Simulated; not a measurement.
# Guessed and relaxed cells of Sr₂CdPtC₆N₆

The guess for Sr₂CdPtC₆N₆ was made by a generator: cyanide-bridged rock-salt net of two metals, 2 guest cations a cell (Fm-3m, No. 225). Lengths were set from tabulated atomic sizes, so they are only a guess.

start.xyz

```xyz
16
Lattice="0.0000 5.1785 5.1785 5.1785 0.0000 5.1785 5.1785 5.1785 0.0000" Properties=species:S:1:pos:R:3 pbc="T T T"
Sr    2.5892    2.5892    2.5892
Sr    7.7677    7.7677    7.7677
Cd    0.0000    0.0000    0.0000
Pt    5.1785    5.1785    5.1785
C     2.0010    5.1785    5.1785
C     5.1785    2.0010    5.1785
C     5.1785    5.1785    2.0010
C     8.3560    5.1785    5.1785
C     5.1785    8.3560    5.1785
C     5.1785    5.1785    8.3560
N     3.1710    5.1785    5.1785
N     5.1785    3.1710    5.1785
N     5.1785    5.1785    3.1710
N     7.1860    5.1785    5.1785
N     5.1785    7.1860    5.1785
N     5.1785    5.1785    7.1860
```

Method: DFT PBE, scalar-relativistic, plane waves, PAW. Cutoff 420 eV, Gaussian smearing, Γ-centred meshes. Cell and atoms relax first on a coarse mesh and then on a finer one. In between, the cell is made exact in the group found at 0.06 Å. In metals the finer mesh still leaves noise of several meV/atom or more. The steps can't lower the symmetry of their start. Collinear spin is switched on along the way, since trial moments persisted in a coarse test.

end.xyz

```xyz
16
Lattice="0.0000 5.7785 5.7785 5.7785 0.0000 5.7785 5.7785 5.7785 0.0000" Properties=species:S:1:pos:R:3 pbc="T T T"
Sr    2.8892    2.8892    2.8892
Sr    8.6677    8.6677    8.6677
Cd    0.0000    0.0000    0.0000
Pt    5.7785    5.7785    5.7785
C     2.4065    5.7785    5.7785
C     5.7785    2.4065    5.7785
C     5.7785    5.7785    2.4065
C     9.1505    5.7785    5.7785
C     5.7785    9.1505    5.7785
C     5.7785    5.7785    9.1505
N     3.5798    5.7785    5.7785
N     5.7785    3.5798    5.7785
N     5.7785    5.7785    3.5798
N     7.9772    5.7785    5.7785
N     5.7785    7.9772    5.7785
N     5.7785    5.7785    7.9772
```

The symmetry stays Fm-3m (No. 225). The volume per atom grows by 38.9 %, from 17.4 to 24.1 Å³. The shortest distance stays 1.17 Å (C–N). The energy falls by about 0.44 eV/atom (the start's value is from the coarse mesh).

For Sr₂CdPtC₆N₆, the volume per atom is 24.12 Å³, the density is 2.75 g/cm³ and the energy over the elements is +0.64 eV/atom. The gap on the 6×6×6 mesh of the 16-atom cell is 0 eV (a metal) and the net moment per atom is 0.17 μB. The moment by site is Sr 0.1 (×2); Pt 1.2 μB.

The zero of energy is the elements' standard structures at the same level (N₂ as a molecule); no fitted shifts are applied. A positive value: parting into the elements would lower its energy.

The last run used collinear spin and Gaussian smearing of 0.10 eV. These runs have no spin–orbit coupling, which can matter for Pt. The reference form of C is held partly by dispersion forces, which this level lacks. Another magnetic order may lie lower. Symmetry constrained the relaxation, so the result can be a saddle point. In all, the 3 runs took 20 min on 1 thread of Intel(R) Xeon(R) Processor @ 2.50GHz (Skylake/Cascade Lake), with other jobs on the host. Site moments count only spheres around the atoms; the net moment includes the space between them.
